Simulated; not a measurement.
**Settings compared: Ca$_{2}$CuBr$_{2}$O$_{2}$**

Run with:

```bash
dft run input.yaml --threads 1 --pin off --max-ram 2560MiB --backend cpu --events-out ev --progress --plain --runs-dir out
```

input.yaml:

```yaml
crystal:
  lattice:
    - [0.0, 3.980826, 0.0]
    - [3.980826, 0.0, 0.0]
    - [1.990413, 1.990413, -7.709889]
  atoms:
    - { symbol: Cu, position: [0.0, 0.0, 0.0] }
    - { symbol: O, position: [0.5, 0.0, 0.0] }
    - { symbol: O, position: [0.0, 0.5, 0.0] }
    - { symbol: Ca, position: [0.3957, 0.3957, 0.2086] }
    - { symbol: Ca, position: [0.6043, 0.6043, 0.7914] }
    - { symbol: Br, position: [0.1826, 0.1826, 0.6348] }
    - { symbol: Br, position: [0.8174, 0.8174, 0.3652] }
  symmetry: { tolerance: 0.0003 }
kpoints:
  mp_grid: { grid: [5, 5, 5], shift: [0, 0, 0] }
magnetization:
  spin_polarized: false
scf:
  occupations: { method: fermi_dirac }
hamiltonian:
  pseudopotentials: { kind: paw }
  xc: pbe
basis:
  ecutwfc: 420
output:
  forces: true
  stress: true
  eigenvalues: true
```

Origin of the cell: a known structure type with other elements, at an estimated volume, so it need not be a known compound.

The smearing width isn't typed, so it takes its default of 0.1 eV.

Output of this run (shortened):

```
Pseudopotentials: kind: paw
Pseudopotential: Cu, paw, valence charge 19, recommended cutoff 420 eV (normal), Cu.paw
Pseudopotential: O, paw, valence charge 6, recommended cutoff 420 eV (normal), O.paw
Pseudopotential: Ca, paw, valence charge 10, recommended cutoff 420 eV (normal), Ca.paw
Pseudopotential: Br, paw, valence charge 7, recommended cutoff 420 eV (normal), Br.paw
Functional definition: PBE
  exchange = pbe_x(kappa = kappa, mu = beta*pi^2/3)
  correlation = pbe_c(beta = beta)
Crystal: 7 atoms, lattice volume = 122.178 Å³
Basis set: ecut = 420 eV, 2373 PW (Γ), exchange–correlation on 54×54×120 points (8 copies of the dense FFT grid, shifted against one another)
Bands: 40, of which v1, the nominal top of the filled ones, is band 33 counted from 1 (32 counted from 0)
Symmetry: 16 space group operations
[… 10 lines left out …]
Initial density: superposition of atomic densities (neutral atoms: chi_scale 0, normalization atom), corrected by the library's trained network
Functional: x = pbe(κ = 0.804, μ = 0.219515), c = pbe(β = 0.066725)
SCF iter   1: F=—  HF=-16968.158161 eV  Δρ=2.01e-3  dr2=3.15e-3
SCF iter   2: F=—  HF=-16968.158986 eV  Δρ=8.72e-4  dr2=6.08e-4  defer=1
SCF iter   3: F=—  HF=-16968.159134 eV  Δρ=3.34e-4  dr2=9.31e-5  defer=1
SCF iter   4: F=—  HF=-16968.159164 eV  Δρ=1.56e-4  dr2=2.61e-5  defer=1
SCF iter   5: F=—  HF=-16968.159165 eV  Δρ=4.91e-5  dr2=2.08e-6  defer=1
SCF iter   6: F=—  HF=-16968.159165 eV  Δρ=7.36e-6  dr2=1.24e-7  defer=1
SCF iter   7: F=-16968.159165 eV  HF=-16968.159165 eV  Δρ=2.24e-6  dr2=6.91e-9
SCF 1 converged in 7 iterations: F = -16968.159165 eV  dr2 = 6.91e-9
SCF converged after 7 iterations
Free energy (F): -16968.159165 eV
Harris-Foulkes:  -16968.159165 eV  (|F-HF|=1.32e-9)
Internal energy: -16968.135297 eV  (E = F + TS)
E sigma→0 (E₀):  -16968.147231 eV
Entropy (-TS):   -0.023868 eV (-3.410 meV/atom)
Fermi energy:    8.476646 eV
--- Per-component energies (eV) ---
  E_band       = -740.364233
  E_kinetic    = 1471.897079
  E_local      = -10284.518391  (includes V_loc(G=0)·N_el)
  E_nonlocal   = 755.914553
  E_hartree    = 4423.732464
  E_xc         = -1043.052030
  E_vxc        = -856.667603  (∫ρ·V_xc dr)
  E_paw        = -8188.338828  (= ΣΔE_a)
  E_vpaw       = -674.459666  (= ΣTr[D̂ρ^β])
  E_aug_tail   = 0.005162  (compensation charges beyond the density's cutoff)
  E_ewald      = -4103.775306
  E_smearing   = -0.023868  (= −TS)
  Σ components = -16968.159165   (vs F -16968.159165, Δ=0.00e0)
--- Forces (eV/Å), atoms counted from 1 ---
  atom   1  Cu    -0.000000     0.000000     0.000000
  atom   2  O     -0.000000     0.000000     0.000000
  atom   3  O      0.000000    -0.000000    -0.000000
  atom   4  Ca     0.000000     0.000000     0.778778
  atom   5  Ca    -0.000000     0.000000    -0.778778
  atom   6  Br    -0.000000     0.000000     0.132986
  atom   7  Br     0.000000     0.000000    -0.132986
  max |Σ_I F_I| component: 0.0 eV/Å
--- Stress (GPa, compression-positive) ---
       -1.200239       0.000000      -0.000000
        0.000000      -1.200239       0.000000
       -0.000000       0.000000       2.246381
  P = ⅓ Tr σ = -0.0514 GPa (-0.514 kbar)
```

The same input was run again with these changes:

1. `kpoints.mp_grid.shift` [0, 0, 0] → [0.5, 0.5, 0.5]; `hamiltonian.dispersion` default → d4
2. `magnetization` { spin_polarized: false } → { spin_polarized: true } (starts: flip); `hamiltonian.hubbard` default → { sites: [{ species: Cu, l: d, u_eff: 8.0 }], double_counting: fll }; typed moments: none
3. `scf.occupations.width` default → 0.1; `kpoints.mp_grid.shift` [0, 0, 0] → [0.5, 0.5, 0.5]; `basis.ecutrho_ratio` default → 6

```tsv
run	end	SCF iterations	P (GPa)	max force component (eV/Å)	moment (μB)	ΔE(σ→0) (meV/atom)
base	converged	7	-0.05	0.779	–	0
1	converged	9	-2.07	0.840	–	–
2	converged	25	0.89	0.793	0.00	–
3	converged	9	-0.02	0.823	–	1.51
```

Energies are compared only where functional, datasets, charge and starting cell are the same.

Caveats of the base run: no moments, though an odd count or open d shells may carry them; the k mesh is coarse if the cell is a metal.

Run 1: the k mesh keeps only part of the crystal's symmetry.
Run 2: spin is on but no moment was typed.
Run 3: the k mesh keeps only part of the crystal's symmetry.

The base run ran for 2.7 s on 1 thread of Intel(R) Xeon(R) 6975P-C (Granite Rapids), with other jobs on the host, peak memory 0.46 GiB, from the program's own first density.
